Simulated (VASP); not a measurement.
# CNHClF: screened Coulomb integrals of an active space by constrained RPA

CNHClF, molecule in box, 5 atoms in the cell.

| Functional | Screened Coulomb integral, mean over all pairs of target states (eV) | Bare Coulomb integral, mean over all pairs (eV) | Screened exchange between different states, mean (eV) | Bare exchange between different states, mean (eV) | Time (s) |
|---|---|---|---|---|---|
| LDA | 7.85 | 11.04 | 0.29 | 0.36 | 314 |
| PBE | 7.85 | 11.02 | 0.29 | 0.36 | 306 |
| r2SCAN | 8.06 | 11.04 | 0.29 | 0.36 | 342 |

Limits: the cutoff lies under the usual one of these potentials, so the numbers hold a basis-set error; the molecule sits in a small periodic box, whose images bear on all the integrals, and no larger one was tried; row 2: another level lies only 0.11 eV from the targets, so small changes of the settings can swap it in.

## Input of the first row

INCAR.step1:
```
ENCUT = 420 ; PREC = Accurate
ISMEAR = -1 ; SIGMA = 0.02
LASPH = T ; EDIFF = 1E-7
GGA = CA ; ALGO = Normal
NELM = 150 ; LWAVE = T
LCHARG = F
```

INCAR.step2, as INCAR.step1 but for:
```
- ALGO = Normal
- NELM = 150
+ ALGO = Exact
+ NELM = 1
+ NBANDS = 132
+ LOPTICS = T
```

INCAR.step3:
```
ENCUT = 420 ; PREC = Accurate
ISMEAR = -1 ; SIGMA = 0.02
LASPH = T ; GGA = CA
ALGO = CRPA ; NBANDS = 132
ENCUTGW = 90 ; PRECFOCK = Fast
LOCALIZED_BASIS = BLOCH ; LWAVE = F
LCHARG = F ; NCRPA_BANDS = 12 13
NTARGET_STATES = 12 13
```

KPOINTS:
```
k-points
0
Gamma
  1 1 1
```

POSCAR:
```
HCNClF
1.0
    6.7600000000      0.0000000000      0.0000000000
    0.0000000000      7.6600000000      0.0000000000
    0.0000000000      0.0000000000      6.7800000000
N C F Cl H
1 1 1 1 1
Direct
    0.5580917200      0.6004438700      0.5486651900
    0.5309911200      0.4418146200      0.5271460300
    0.6304585800      0.3265665800      0.6309218300
    0.3695414200      0.3364490900      0.3690781700
    0.4712426000      0.6734334200      0.4590339300
```

Commands (each step's output is kept before the next begins):
```
cat potpaw_LDA.64/N_GW/POTCAR potpaw_LDA.64/C_GW/POTCAR potpaw_LDA.64/F_GW/POTCAR potpaw_LDA.64/Cl_GW/POTCAR potpaw_LDA.64/H_GW/POTCAR > POTCAR
cp INCAR.step1 INCAR
mpirun -np 4 vasp_std > vasp.out
cp INCAR.step2 INCAR
mpirun -np 4 vasp_std > vasp.out
cp INCAR.step3 INCAR
mpirun -np 4 vasp_std > vasp.out
```

Changes of the last row against the first:
```
(all steps)
- GGA = CA
+ METAGGA = R2SCAN
+ LMIXTAU = True
- cat potpaw_LDA.64/N_GW/POTCAR potpaw_LDA.64/C_GW/POTCAR potpaw_LDA.64/F_GW/POTCAR potpaw_LDA.64/Cl_GW/POTCAR potpaw_LDA.64/H_GW/POTCAR > POTCAR
+ cat potpaw_PBE.64/N_GW/POTCAR potpaw_PBE.64/C_GW/POTCAR potpaw_PBE.64/F_GW/POTCAR potpaw_PBE.64/Cl_GW/POTCAR potpaw_PBE.64/H_GW/POTCAR > POTCAR
```

VASP 6.6.1 took 314 s on 4 cores (Intel Xeon Platinum 8488C (Sapphire Rapids)), a shared host.
